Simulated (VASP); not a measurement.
**NaCrO2: relaxation of cell and atoms with PBEsol**

Crystal: NaCrO2.

```
Na Cr O
1.0
     1.49906    0.86548    5.44216
    -1.49906    0.86548    5.44216
     0.00000   -1.73096    5.44216
Na Cr O
1 1 2
Cartesian
  0.0000 0.0000 8.1632
  0.0000 0.0000 0.0000
  0.0000 0.0000 4.3543
  0.0000 0.0000 11.9722
```

The cell was built by a generator and isn't the measured one.

```yaml
Program: VASP 6.6.1
Task: relaxation of cell and atoms
Functional: PBEsol
Potentials_or_basis: VASP PAW PBE potentials, release 64 (Na_pv, Cr_pv, O)
Cutoff: 600 eV
k_mesh: 7 × 7 × 7
Occupations: fermi-dirac, width 0.05 eV
Spin: collinear spin, ferromagnetic start
Starting_moments: "[0.0, 3.0, 0.0, 0.0] μB"
Target_pressure: 5 GPa
Further_INCAR_settings: ALGO = Normal; EDIFF = 1e-06; IBRION = 2; EDIFFG = -0.01; NSW = 60; ISIF = 3
Target_pressure: 5 GPa
```

```
Relaxed volume                                         : 9.78 Å³/atom
Relaxed cell                                           : a = 5.442 Å, b = 5.442 Å, c = 5.442 Å, α = 31.53°, β = 31.53°, γ = 31.53°
Space group after relaxing (to 0.05 Å)                 : R-3m (No. 166)
Energy change on relaxing (the enthalpy is what falls) : -14.1 meV/atom
Ionic steps                                            : 10
Pressure after relaxing                                : 5.0 GPa
Band gap on the k mesh                                 : 1.14 eV, indirect (least direct gap 1.33 eV)
Net moment                                             : 3.00 μB per cell
Site moments                                           : Na -0.00; Cr +2.81; O +0.02 μB
Valence electrons inside the program's atomic spheres  : Na 6.09; Cr 10.81; O 5.04
```

Stress tensor (GPa, compression positive):
```
4.97 0.00 0.00
0.00 4.97 0.00
0.00 0.00 5.08
```

Step by step:
```
step  energy change (eV)  largest force (eV/Å)  pressure (GPa)  volume (Å³)
   1              0.0000                0.7940           -7.58        42.36
   2              0.0975                1.0424           17.55        37.46
   3             -0.0539                0.1525            4.97        39.49
   4             -0.0601                0.0832            4.76        39.37
   5             -0.0598                0.0180            4.67        39.25
   6             -0.0594                0.0126            4.62        39.23
   7             -0.0592                0.0093            4.68        39.23
   8             -0.0552                0.0235            5.28        39.10
   9             -0.0567                0.0186            5.04        39.15
  10             -0.0565                0.0005            5.01        39.14
```

Final structure:
```
Na Cr O
1.0
     1.47859    0.85367    5.16765
    -1.47859    0.85367    5.16765
     0.00000   -1.70733    5.16765
Na Cr O
1 1 2
Cartesian
  0.0000 0.0000 7.7515
  0.0000 0.0000 15.5029
  0.0000 0.0000 4.1413
  0.0000 0.0000 11.3617
```

Levels at points of the mesh, in eV from the valence-band top:
Spin up:
```
           k point  band 13  band 14  band 15  band 16  band 17  band 18  band 19  band 20  band 21
(0.00, 0.00, 0.00)    -2.64    -2.64    -1.25    -1.25    -0.20     2.65     2.65     3.23     5.45
```
Spin down:
| k point | band 12 | band 13 | band 14 | band 15 | band 16 | band 17 |
| --- | --- | --- | --- | --- | --- | --- |
| (0.00, 0.00, 0.00) | -2.83 | -2.58 | -2.58 | 1.71 | 1.71 | 2.58 |

It took 18 min on 1 thread of Intel(R) Xeon(R) Platinum 8488C (Sapphire Rapids), with other jobs on the host, peak memory 0.47 GiB.

Caveat: the cell is relaxed towards a set pressure, so the enthalpy falls and the energy may rise; the PAW data sets were made with another functional, which shifts forces and pressure a little; an odd mesh through Γ misses points on the zone boundary, where band edges often lie; a cell with one magnetic atom can't hold antiferromagnetic order, which such compounds often take. As with any semilocal functional, this PBEsol gap is likely too small.
